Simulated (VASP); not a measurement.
# FeNi₃, energy at fixed spin moment: which settings are enough?

FeNi₃, Pm-3m (no. 221), 4 atoms in the cell. LDA, fixed spin moment; PAW potentials Ni, Fe (LDA set). VASP 6.6.1.

Wanted: energies at fixed moments within 2 meV/atom; moment left free within 0.12 muB per cell.

POSCAR:
```
FeNi3
1.0
    3.5450000000      0.0000000000      0.0000000000
    0.0000000000      3.5450000000      0.0000000000
    0.0000000000      0.0000000000      3.5450000000
Ni Fe
3 1
Direct
    0.5000000000      0.5000000000      0.0000000000
    0.5000000000      0.0000000000      0.5000000000
    0.0000000000      0.5000000000      0.5000000000
    0.0000000000      0.0000000000      0.0000000000
```

The series start from Electronic algorithm: Normal; Cutoff (eV): 400; Smearing: MP 0.1; k-point spacing (1/Å): 0.24. Each series keeps the choices made before it, and each single choice may use up half of a tolerance. Times cover all steps of a run.

## Electronic algorithm

| Electronic algorithm | Energies at fixed moments, largest deviation (meV/atom) | Moment left free (muB per cell) |
|---|---|---|
| Normal | 0.0 | 4.61 |
| Fast | 0.0 | 4.61 |

Chosen: Normal.

## Cutoff (eV)

| Cutoff (eV) | Energies at fixed moments, largest deviation (meV/atom) | Moment left free (muB per cell) |
|---|---|---|
| 300 | 1.1 | 4.62 |
| 350 | 1.2 | 4.62 |
| 400 | 0.4 | 4.61 |
| 450 | 0.1 | 4.61 |
| 520 | 0.0 | 4.61 |
| 600 (reference) | 0.0 | 4.61 |

Chosen: 400, the loosest value from which every tighter one stays within half of the tolerance.

## Smearing

| Smearing | Energies at fixed moments, largest deviation (meV/atom) | Moment left free (muB per cell) |
|---|---|---|
| MP 0.2 | 1.3 | 4.67 |
| MP 0.1 | 2.2 | 4.61 |
| MP 0.05 | 2.4 | 4.62 |
| tetrahedron (reference) | 0.0 | 4.55 |

Chosen: tetrahedron; the one before it in the list is off by more than half of the tolerance.

## k-point spacing (1/Å)

| k-point spacing (1/Å) | Energies at fixed moments, largest deviation (meV/atom) | Moment left free (muB per cell) | Time (s) |
|---|---|---|---|
| 0.4 | 20.3 | 4.42 | 57 |
| 0.3 | 6.9 | 4.48 | 92 |
| 0.24 | 1.5 | 4.55 | 135 |
| 0.19 | 1.8 | 4.58 | 211 |
| 0.15 | 0.8 | 4.61 | 277 |
| 0.12 (reference) | 0.0 | 4.61 | 401 |

Chosen: 0.15.

## All choices together

| Input | Energies at fixed moments, largest deviation (meV/atom) | Moment left free (muB per cell) |
|---|---|---|
| default cutoff, precision and threshold on a coarse mesh (naive) | 49.5 | 4.85 |
| chosen settings | 0.6 | 4.61 |
| reference settings throughout | 0.0 | 4.61 |

The tolerance is met.

Values of the reference run: Energies at fixed moments: 0, -39.39, -122.8, -212.2, -189.7, 56.72 meV/atom, against the smallest moment.

## The input

INCAR.step1:
```
SYSTEM = FeNi3
PREC = Accurate ; ENCUT = 400
EDIFF = 1E-7 ; NELM = 200
ALGO = Normal ; ISMEAR = -5
SIGMA = 0.05 ; LREAL = .FALSE.
LASPH = .TRUE. ; LMAXMIX = 4
LORBIT = 11 ; LWAVE = .FALSE.
LCHARG = .FALSE. ; GGA = CA
VOSKOWN = 1 ; ISPIN = 2
ISIF = 2 ; NUPDOWN = 0.0
MAGMOM = 0 0 0 0
```

INCAR.step2, as INCAR.step1 but for:
```
- NUPDOWN = 0.0
- MAGMOM = 0 0 0 0
+ NUPDOWN = 1.38
+ MAGMOM = 0.345 0.345 0.345 0.345
```

INCAR.step3 to INCAR.step6 change the same tags again: MAGMOM = 0.69 0.69 0.69 0.69, 1.035 1.035 1.035 1.035, 1.38 1.38 1.38 1.38, 1.725 1.725 1.725 1.725; NUPDOWN = 2.76, 4.14, 5.52, 6.9.

INCAR.step7, as INCAR.step6 but for:
```
- NUPDOWN = 6.9
```

KPOINTS:
```
Automatic mesh
0
Gamma
  12 12 12
  0 0 0
```

Commands (each step's output is kept before the next begins):
```
cat potpaw_LDA.64/Ni/POTCAR potpaw_LDA.64/Fe/POTCAR > POTCAR
cp INCAR.step1 INCAR
mpirun -np 4 vasp_std > vasp.out
rm WAVECAR CHG
cp INCAR.step2 INCAR
mpirun -np 4 vasp_std > vasp.out
rm WAVECAR CHG
cp INCAR.step3 INCAR
mpirun -np 4 vasp_std > vasp.out
rm WAVECAR CHG
cp INCAR.step4 INCAR
mpirun -np 4 vasp_std > vasp.out
rm WAVECAR CHG
cp INCAR.step5 INCAR
mpirun -np 4 vasp_std > vasp.out
rm WAVECAR CHG
cp INCAR.step6 INCAR
mpirun -np 4 vasp_std > vasp.out
rm WAVECAR CHG
cp INCAR.step7 INCAR
mpirun -np 4 vasp_std > vasp.out
```

Limits: Only the total moment is fixed, so points can lie on different arrangements of the site moments; smearing was compared on the starting mesh, so part of its differences there is mesh error.

The chosen input took VASP 6.6.1 277 s on 4 cores (Intel Xeon Platinum 8488C (Sapphire Rapids)), a shared host.
